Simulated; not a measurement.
Level of theory: DFT PBE, scalar-relativistic, plane waves, PAW. Settings: cutoff 420 eV, Γ-centred meshes spaced at most about 0.3 Å⁻¹, and about 0.25 Å⁻¹ or finer for metals (2π included), Gaussian smearing. Spin is collinear in cells that carry moments; the others ran without spin or lost their moments.

All energies are static (0 K, no zero-point motion).

Compare these two cells of Ir₃O, each relaxed at this level.

A. (no moments)

Space group Im-3m (No. 229). a = 4.949 Å, b = 4.949 Å, c = 4.949 Å, α = 90.00°, β = 90.00°, γ = 90.00°
```
atom  site  symmetry       x       y       z
  Ir    6b    4/mm.m  0.5000  0.0000  0.0000
   O    2a      m-3m  0.0000  0.0000  0.0000
```

B. (parallel moments up to 0.9 μB)

Space group P4/mmm (No. 123). a = 3.840 Å, b = 3.840 Å, c = 3.769 Å, α = 90.00°, β = 90.00°, γ = 90.00°
```
atom  site  symmetry       x       y       z
  Ir    1c     4/mmm  0.5000  0.5000  0.0000
  Ir    2e      mmm.  0.0000  0.5000  0.5000
   O    1a     4/mmm  0.0000  0.0000  0.0000
```

Question: Which would you expect to be lower, and how large is the difference?

Answer: B is lower, by 19 meV/atom. A has space group Im-3m (No. 229), 15.1 Å³/atom and no gap on its mesh; B has space group P4/mmm (No. 123), 13.9 Å³/atom and no gap. Counting Ir atoms around O (those within 1.25 times the shortest such distance or 1.15 times the sum of covalent radii; the shortest distance is added where it is long for a bond), A has O 6 from 2.5 Å and B has O 12 from 2.7 Å. Their magnetic states differ too, which can make part of the margin. The denser one is the lower, and pressure would at first widen the difference. Even the lower one lies +1.19 eV/atom against the reference forms of the elements (uncorrected), so neither is stable at this level. Both come from invented guesses. The lowest form computed isn't among them: it has space group P-6m2 (No. 187), 12.9 Å³/atom and lies 0.85 eV/atom below the best shown.

The k mesh leaves some 4 meV/atom of noise in the energy of each metallic cell. These runs have no spin–orbit coupling, which can matter for Ir. In Im-3m an odd number of electrons in the primitive cell allows no gap without spin; a larger cell or a magnetic state could open one. The magnetic state reached may not be the lowest. Cells relaxed within their symmetry can be saddle points. Some structure types and database cells were kept out of the candidates from the start, so a known form may be missing.
